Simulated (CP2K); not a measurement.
Input of a CP2K 2026.2 run:

The input cop_bands.inp:

```
&GLOBAL
  PROJECT cop_bands
  RUN_TYPE ENERGY_FORCE
  PRINT_LEVEL LOW
&END GLOBAL
&FORCE_EVAL
  METHOD QS
  STRESS_TENSOR ANALYTICAL
  &DFT
    BASIS_SET_FILE_NAME BASIS_MOLOPT_UZH
    POTENTIAL_FILE_NAME POTENTIAL_UZH
    UKS T
    MULTIPLICITY 3
    &MGRID
      CUTOFF 850
      REL_CUTOFF 60
      NGRIDS 5
    &END MGRID
    &QS
      METHOD GPW
      EPS_DEFAULT 1.0E-9
    &END QS
    &KPOINTS
      SCHEME MONKHORST-PACK 10 10 9
      GAMMA_CENTERED T
      SYMMETRY T
      SYMMETRY_BACKEND SPGLIB
    &END KPOINTS
    &SCF
      SCF_GUESS ATOMIC
      EPS_SCF 1.0E-6
      MAX_SCF 150
      ADDED_MOS 13 15
      CHOLESKY OFF
      EPS_EIGVAL 1.0E-7
      &DIAGONALIZATION ON
        ALGORITHM STANDARD
      &END DIAGONALIZATION
      &MIXING ON
        METHOD PULAY_MIXING
        ALPHA 0.4
        BETA 1.5
        NBUFFER 6
      &END MIXING
      &SMEAR ON
        METHOD FERMI_DIRAC
        ELECTRONIC_TEMPERATURE [K] 300.557
      &END SMEAR
    &END SCF
    &XC
      &XC_FUNCTIONAL
        &PBE
          PARAMETRIZATION PBESOL
        &END PBE
      &END XC_FUNCTIONAL
    &END XC
    &PRINT
      &KPOINTS ON
      &END KPOINTS
      &MULLIKEN ON
      &END MULLIKEN
      &MO ON
        ENERGIES T
        OCCUPATION_NUMBERS T
        &EACH
          QS_SCF 0
        &END EACH
        ADD_LAST NUMERIC
      &END MO
      &LOWDIN ON
      &END LOWDIN
      &HIRSHFELD ON
        SHAPE_FUNCTION DENSITY
      &END HIRSHFELD
      &BAND_STRUCTURE
        FILE_NAME bands.bs
        ADDED_MOS 4
        &KPOINT_SET
          UNITS B_VECTOR
          NPOINTS 6
          SPECIAL_POINT GAMMA 0.00000000 0.00000000 0.00000000
          SPECIAL_POINT X 0.00000000 0.50000000 0.00000000
          SPECIAL_POINT M 0.50000000 0.50000000 0.00000000
          SPECIAL_POINT GAMMA 0.00000000 0.00000000 0.00000000
          SPECIAL_POINT Z 0.00000000 0.00000000 0.50000000
          SPECIAL_POINT R 0.00000000 0.50000000 0.50000000
          SPECIAL_POINT A 0.50000000 0.50000000 0.50000000
          SPECIAL_POINT Z 0.00000000 0.00000000 0.50000000
        &END KPOINT_SET
        &KPOINT_SET
          UNITS B_VECTOR
          NPOINTS 6
          SPECIAL_POINT X 0.00000000 0.50000000 0.00000000
          SPECIAL_POINT R 0.00000000 0.50000000 0.50000000
        &END KPOINT_SET
        &KPOINT_SET
          UNITS B_VECTOR
          NPOINTS 6
          SPECIAL_POINT M 0.50000000 0.50000000 0.00000000
          SPECIAL_POINT A 0.50000000 0.50000000 0.50000000
        &END KPOINT_SET
      &END BAND_STRUCTURE
    &END PRINT
  &END DFT
  &SUBSYS
    &CELL
      A 2.7391100000 0.0000000000 0.0000000000
      B 0.0000000000 2.7391100000 0.0000000000
      C 0.0000000000 0.0000000000 2.9604200000
      PERIODIC XYZ
    &END CELL
    &COORD
      SCALED
      Co  0.0000000000 0.0000000000 0.0000000000
      P   0.5000000000 0.5000000000 0.5000000000
    &END COORD
    &KIND Co
      BASIS_SET TZVP-MOLOPT-PBE-GTH-q17
      POTENTIAL GTH-PBE-q17
      MAGNETIZATION 2.0
    &END KIND
    &KIND P
      BASIS_SET TZVP-MOLOPT-PBE-GTH-q5
      POTENTIAL GTH-PBE-q5
    &END KIND
    &PRINT
      &ATOMIC_COORDINATES ON
      &END ATOMIC_COORDINATES
      &CELL ON
      &END CELL
      &SYMMETRY ON
      &END SYMMETRY
    &END PRINT
  &END SUBSYS
  &PRINT
    &FORCES ON
    &END FORCES
    &STRESS_TENSOR ON
    &END STRESS_TENSOR
  &END PRINT
&END FORCE_EVAL
```

Potentials or basis: POTENTIAL_UZH Co GTH-PBE-q17, P GTH-PBE-q5; TZVP-MOLOPT-PBE-GTH basis.

The run is started by

```bash
$ OMP_NUM_THREADS=1 cp2k.psmp -i cop_bands.inp -o cop_bands.out
```

What does it give for the Hirshfeld charges?

Co -0.10; P +0.10 e.

Predict the pressure.

-5.9 GPa.

Stress tensor (GPa, compression positive):
```
-6.17  0.00  0.00
 0.00 -6.17  0.00
 0.00  0.00 -5.46
```

Caveat: the potentials were made for another functional, which shifts forces and pressure; the basis of atomic orbitals isn't converged, which shifts pressures, moduli and gaps; a cell with one magnetic atom can't hold antiferromagnetic order, which such compounds often take.

Time and hardware: the PBEsol band structure behind this (2 atoms in its input) needed 9.4 min of wall time on one thread of Arm Neoverse V2. The host was shared, so the time is rough.
